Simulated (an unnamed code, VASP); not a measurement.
**MgTe: VASP beside the unnamed code**

Contents of INCAR:

```
SYSTEM = MgTe
ALGO = Normal ; EDIFF = 1E-7
ENCUT = 520 ; GGA = PE
ISIF = 2 ; ISMEAR = -1
LASPH = .True. ; LCHARG = .False.
LREAL = .False. ; LWAVE = .False.
NBANDS = 11 ; NELM = 100
PREC = Accurate ; SIGMA = 0.02
```

Contents of KPOINTS:

```
k-points
0
Gamma
  8 8 8
  0 0 0
```

File POSCAR:

```
MgTe
1.0
   -0.0801811663      3.1529303773      3.1529303773
    3.1529303773     -0.0801811663      3.1529303773
    3.1529303773      3.1529303773     -0.0801811663
Mg Te
1 1
Direct
   -0.0026784116     -0.0026784116     -0.0026784116
    0.2526784116      0.2526784116      0.2526784116
```

Input for the unnamed code:

```yaml
crystal:
  lattice:
    - [-0.0801811663, 3.1529303773, 3.1529303773]
    - [3.1529303773, -0.0801811663, 3.1529303773]
    - [3.1529303773, 3.1529303773, -0.0801811663]
  atoms:
    - { symbol: Mg, position: [-0.0026784116, -0.0026784116, -0.0026784116] }
    - { symbol: Te, position: [0.2526784116, 0.2526784116, 0.2526784116] }
kpoints:
  mp_grid: { grid: [8, 8, 8] }
  band_path:
    path:
      - [0.0, 0.0, 0.0]
      - [-0.5, -0.5, 0.0]
      - [-0.375, -0.375, 0.25]
      - [-0.375, 0.0, 0.375]
      - [0.0, 0.0, 0.5]
      - [-0.5, -0.25, 0.25]
    npoints: 1
hamiltonian:
  xc: pbe
scf:
  occupations: { method: fermi_dirac, width: 0.02 }
  n_extra_bands: 4
output:
  forces: true
  stress: true
  eigenvalues: true
```

Change from the starting cell: shear_111 strain -3.7%.

Alike in both runs: task single point; functional PBE; k mesh 8 × 8 × 8; occupations fermi-dirac, width 0.02 eV; no spin polarisation.

```csv
,VASP,unnamed code
version,VASP 6.6.1,unnamed code
potentials or method,"VASP PAW PBE potentials, release 64 (Mg, Te)","plane waves, PAW"
plane-wave cutoff (eV),520,420
valence electrons in the cell,8,26
```

The unnamed code gave:

```
gap on the k mesh at the Fermi level (eV)       : 2.41
pressure (GPa)                                  : 2.2
largest component of the traceless stress (GPa) : 0.41
rms of the force components (eV/Å)              : 0.004
```

Which values does VASP return?

gap on the k mesh at the Fermi level (eV): 2.40; pressure (GPa): 2.2; largest component of the traceless stress (GPa): 0.41; rms of the force components (eV/Å): 0.004.

Atom by atom the forces differ by 0.000 eV/Å (rms over components). The two sets of potentials don't hold the same shells in valence.

Caveats: spin-orbit coupling is left out, which moves the levels of the heavy elements. A k mesh can miss the band edges.
